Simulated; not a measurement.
Crystal: Si3N4.

```xyz
7
Lattice="4.1308 0.0000 0.0000 0.0000 4.1308 0.0000 0.0000 0.0000 4.1308" Properties=species:S:1:pos:R:3 pbc="T T T"
Si    0.0000    0.0000    2.0654
Si    2.0654    0.0000    0.0000
Si    0.0000    2.0654    0.0000
N     0.9894    0.9894    3.1414
N     3.1414    3.1414    3.1414
N     0.9894    3.1414    0.9894
N     3.1414    0.9894    0.9894
```

The cell was built by a generator and needn't be a form met in nature.

| Item | Value |
| --- | --- |
| Program | unnamed code |
| Task | single point |
| Functional | PBE |
| Potentials or basis | all-electron LAPW, scalar-relativistic |
| Cutoff | 434 eV (chosen from the basis error) |
| Basis error allowed | 0.001 eV/atom |
| k mesh | 7 × 7 × 7 |
| Occupations | fermi-dirac, width 0.05 eV |
| Spin | no spin polarisation |

On this cell: pressure 0.0 GPa; largest force 0.006 eV/Å; band gap on the k mesh 2.74 eV, indirect (least direct gap 2.92 eV).

The same run follows on a disturbed copy (atoms moved at random, drawn with an rms of 0.05 Å):

```
Si N
1.0
     4.13078    0.00000    0.00000
     0.00000    4.13078    0.00000
     0.00000    0.00000    4.13078
Si N
3 4
Direct
  0.99050 0.99048 0.49861
  0.50290 0.00076 0.00784
  0.01297 0.49923 0.99090
  0.24089 0.24603 0.76655
  0.76428 0.76597 0.76009
  0.22801 0.76342 0.23138
  0.75466 0.23913 0.22982
```

What changes?

The energy moves by +34.4 meV/atom; pressure 3.0 GPa; largest force 2.075 eV/Å; band gap on the k mesh 2.62 eV, indirect (least direct gap 2.86 eV).

Forces on the atoms (eV/Å):
```
Si   0.659  1.711 -0.240
Si  -0.693 -0.023 -1.106
Si  -1.807  0.037  0.594
N    0.445 -1.486 -1.378
N   -0.604 -0.798  0.386
N    0.909  0.094  0.652
N    1.090  0.465  1.092
```

Stress tensor (GPa, compression positive):
```
 2.70  0.61 -1.37
 0.61  2.71  2.88
-1.37  2.88  3.51
```

Caveats: an odd mesh through Γ misses points on the zone boundary, where band edges often lie.

Cost: of two timed runs behind this (PBE single point; inputs of 7 atoms), the shorter needed 15 s of wall time and the longer 2.2 min, on 4 threads of AMD EPYC 7R13 (Zen 3). Launch command: `dft run input.yaml --threads 4 --pin off --max-ram 12288MiB --backend cpu --events-out ev --progress --plain --runs-dir out`. The hosts were shared with other jobs. The program was a development build.
